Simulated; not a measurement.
Level of theory: DFT PBE, scalar-relativistic, plane waves, PAW. Plane waves to 420 eV, a 12×12×14 mesh through Γ for the 3-atom cell and 0.10 eV Gaussian smearing; no spin polarisation.

The zero of energy is the elements' standard structures at the same level; no fitted shifts are applied.

Question: Propose a candidate for a hexagonal metal with formula LaGe2, with a formation energy near −0.66 eV/atom and a density near 6.45 g/cm³, in a cell of 3 atoms.

Answer: LaGe2, space group P6/mmm (No. 191). La is surrounded by 12 Ge at 3.34 Å; around Ge lie 3 Ge at 2.58 Å and 6 La at 3.34 Å.

Space group P6/mmm (No. 191). a = 4.465 Å, b = 4.465 Å, c = 4.240 Å, α = 90.00°, β = 90.00°, γ = 120.00°
```
atom  site  symmetry       x       y       z
  La    1a     6/mmm  0.0000  0.0000  0.0000
  Ge    2d      -6m2  0.3333  0.6667  0.5000
```

| Item | Value |
| --- | --- |
| Volume per atom | 24.40 Å³ |
| Density | 6.45 g/cm³ |
| Formation energy | −0.66 eV/atom |
| Gap on the 12×12×14 mesh of the 3-atom cell | 0 eV (a metal) |

The cell was found from a structure generator's guess, not taken from experiment. Other answers may fit too; this one was computed.

A structure relaxed within its symmetry needn't be a true minimum.

Wall time of the runs with 3 atoms in the input, where recorded: PBE single point, 2.8 s; PBE cell relaxation, 2.8 min. They ran on one thread of Intel Xeon Platinum 8259CL (Skylake/Cascade Lake). Each time covers all that its run computed. The hosts were shared with other jobs. The program was a development build.
